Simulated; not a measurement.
input.yaml

```yaml
crystal:
  lattice:
    - [-2.0803381717, 1.7533379562, 1.4391355563]
    - [1.7533379562, -2.0803381717, 1.4391355563]
    - [4.0456117473, 4.0456117473, -2.03803705]
  atoms:
    - { symbol: Cd, position: [0.934965832, 0.065034168, 0.0] }
    - { symbol: Cd, position: [0.815034168, 0.184965832, 0.5] }
hamiltonian:
  xc: pbesol
  pseudopotentials:
    kind: paw
    paw:
      Cd: "pseudopotentials/Cd.paw"
basis:
  ecutwfc: 420
  fft_grid_basis: typed
kpoints:
  mp_grid: { grid: [15, 15, 7], shift: [0, 0, 0] }
magnetization:
  spin_polarized: false
scf:
  occupations: { method: fermi_dirac, width: 0.1 }
  lower_state_search: "off"
output:
  stress: true
```

and its output:

```
Warning: the record states the generating functional pbe (its physics header spells it `PBE`), which answers neither for hamiltonian.xc's functional nor for the pbesol family's — results may be inconsistent (PPs are generated against a specific XC)
Engine: dft, aarch64-unknown-linux-gnu
Pseudopotentials: kind: paw
Pseudopotential: Cd, paw, valence charge 20, recommended cutoff 420 eV (normal) 
Functional definition: PBEsol
  exchange = pbesol_x
  correlation = pbesol_c
Crystal: 2 atoms, lattice volume = 42.086 Å³
Basis set: ecut = 420 eV, 825 PW (Γ)
Bands: 24, of which v1, the nominal top of the filled ones, is band 20 counted from 1 (19 counted from 0)
Symmetry: 4 space group operations
Space group: C2/c (ITA 15), of the structure as read, at distance tolerance 3.5e-5 Å
k-points: 424 of 1575
Non-local potential: Cd, projectors of the file, l = 0: 3, l = 1: 2, l = 2: 2, l = 3: 1
PAW form: soft (Blöchl's): semilocal exchange-correlation on the pseudo side does not see the compensation charge
PAW frozen core: Cd, regenerated for the run's functional, and the local potential with it (the file was generated under x = pbe(κ = 0.804, μ = 0.2195149727645171), c = pbe(β = 0.06672455060314922))
PAW one-centre angular grid: Cd, 590 points (default); XC on 64 Gauss nodes
Initial density: superposition of atomic densities (neutral atoms: chi_scale 0, normalization atom), corrected by the library's trained network
Initial wavefunctions: pseudopotential atomic-orbital guess
Functional: x = pbesol(κ = 0.804, μ = 0.12345679012345678), c = pbesol(β = 0.046)
SCF iter   1: F=—  HF=-16368.123153 eV  |F-HF|=—  |Δ(HF+E_count)|=         —  Δρ=5.99e-3  dr2=1.26e-2  ethr=1.77e-3  ⟨swp⟩=5.6  Hψ=38848  notcnv=0
SCF iter   2: F=—  HF=-16368.119763 eV  |F-HF|=—  |Δ(HF+E_count)|=   3.39e-3  Δρ=1.80e-3  dr2=1.42e-3  ethr=3.15e-5  ⟨swp⟩=2.6  Hψ=20373  notcnv=0
SCF iter   3: F=—  HF=-16368.119308 eV  |F-HF|=—  |Δ(HF+E_count)|=   4.56e-4  Δρ=6.20e-4  dr2=1.38e-4  ethr=3.55e-6  ⟨swp⟩=2.0  Hψ=14119  notcnv=0
SCF iter   4: F=—  HF=-16368.119270 eV  |F-HF|=—  |Δ(HF+E_count)|=   3.80e-5  Δρ=1.22e-4  dr2=5.88e-6  ethr=3.45e-7  ⟨swp⟩=2.2  Hψ=15873  notcnv=0
SCF iter   5: F=—  HF=-16368.119257 eV  |F-HF|=—  |Δ(HF+E_count)|=   1.22e-5  Δρ=2.86e-5  dr2=3.58e-7  ethr=1.47e-8  ⟨swp⟩=1.9  Hψ=14230  notcnv=0
SCF iter   6: F=-16368.119257 eV  HF=-16368.119257 eV  |F-HF|=3.89e-10  |Δ(HF+E_count)|=   2.32e-8  Δρ=4.15e-6  dr2=6.00e-9  ethr=2.50e-10  ⟨swp⟩=4.0  Hψ=32973  notcnv=0
SCF 1 converged in 6 iterations: F = -16368.119257 eV  dr2 = 6.00e-9
SCF converged after 6 iterations
Free energy (F): -16368.119257 eV
Harris-Foulkes:  -16368.119257 eV  (|F-HF|=3.89e-10)
Internal energy: -16368.101405 eV  (E = F + TS)
E sigma→0 (E₀):  -16368.110331 eV
Entropy (-TS):   -0.017852 eV (-8.926 meV/atom)
Fermi energy:    14.958530 eV
--- Per-component energies (eV) ---
  E_band       = -774.992309
  E_kinetic    = 1010.000363
  E_local      = -5780.225156  (includes V_loc(G=0)·N_el)
  E_nonlocal   = 70.295979
  E_hartree    = 2721.812849
  E_xc         = -352.023400
  E_vxc        = -443.567771  (∫ρ·V_xc dr)
  E_paw        = -8025.021070  (= ΣΔE_a)
  E_vpaw       = -1075.119330  (= ΣTr[D̂ρ^β])
  E_aug_tail   = 0.000023  (compensation charges beyond the density's cutoff)
  E_ewald      = -6013.624912
  E_core_change = 0.683919  (= ΣΔE_core)
  E_smearing   = -0.017852  (= −TS)
  E_closure    = -0.000000  (closes the sum)
  Σ components = -16368.119257   (vs F -16368.119257, Δ=0.00e0)
--- Stress (GPa, compression-positive) ---
       -0.132044       0.433057      -0.174073
        0.433057      -0.132044      -0.174073
       -0.174073      -0.174073       0.192725
  P = ⅓ Tr σ = -0.0238 GPa (-0.238 kbar)
```

Run time: the PBEsol equation of state behind this (2 atoms in its input) took 6.4 s of wall time on 2 threads (processor not recorded). The program was a development build.
